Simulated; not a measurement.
**ThAs2 under several functionals and dispersion corrections (calculated)**

Starting cell:

Space group P4/nmm:1 (No. 129). a = 4.114 Å, b = 4.114 Å, c = 8.457 Å, α = 90.00°, β = 90.00°, γ = 90.00°
```csv
atom,site,symmetry,x,y,z
Th,2c,4mm,0.5000,0.0000,0.2826
As,2c,4mm,0.5000,0.0000,0.6414
As,2a,-4m2,0.0000,0.0000,0.0000
```

Plane waves and PAW, scalar-relativistic (no spin–orbit coupling), 6×6×4 k-mesh. No spin polarisation. In the setting of the table the starting cell (space group P4/nmm) has 4.114 × 4.114 × 8.457 Å. Each functional was followed to zero pressure with shape and atoms relaxed, then fitted over four more volumes from -4 to +6 % of it, the range differing by functional. The measured volume is 23.86 Å³/atom.

(1) What cell, stiffness and gap does each give?

Answers

(1) 
```json
{"functional": "rPW86-PBE + rVV10", "V0 (Å³/atom)": "25.09", "against the measured volume (%)": "+5.2", "cell": "4.167 × 4.167 × 8.662 Å", "B0 (GPa)": "87", "B′ from the pressures": "4.0", "gap on the mesh": "zero (metallic on this mesh)", "cutoff (eV)": "420"}
{"functional": "PBEsol", "V0 (Å³/atom)": "23.29", "against the measured volume (%)": "-2.4", "cell": "4.095 × 4.095 × 8.334 Å", "B0 (GPa)": "96", "B′ from the pressures": "3.9", "gap on the mesh": "zero (metallic on this mesh)", "cutoff (eV)": "420"}
```

The volumes span 7.7 %, from PBEsol to rPW86-PBE + rVV10; the larger cell is the softer one (87 against 96 GPa). Nearest to the measured volume is PBEsol (-2.4 %); the calculation has no thermal expansion or zero-point motion. Of 3 runs of this kind 1 is left out: 1 is in doubt (a loose fit, a gap or moment that comes and goes along the fit, no cell at zero pressure, a state that may not be the lowest or a known fault).

Caveats: the cell was built from a structure type's sites at the measured volume.

Points behind the fit for rPW86-PBE + rVV10:

```
V (Å³/atom)  E − Emin (meV/atom)  P (GPa)
     24.064                12.17     3.93
     24.566                 3.07     1.91
     25.067                 0.00     0.08
     25.568                 2.40    -1.57
     26.070                 9.71    -3.07
```

Run times: 12 of the runs behind this (inputs of 6 atoms) needed 5.5 to 11 s of wall time each (median 8.7 s), on 8 threads of Arm Neoverse V2. Launch command: `dft run input.yaml --threads 8 --pin off --max-ram 12288MiB --backend cpu --events-out ev --progress --plain --runs-dir out`. The hosts were shared with other jobs. The program was a development build.
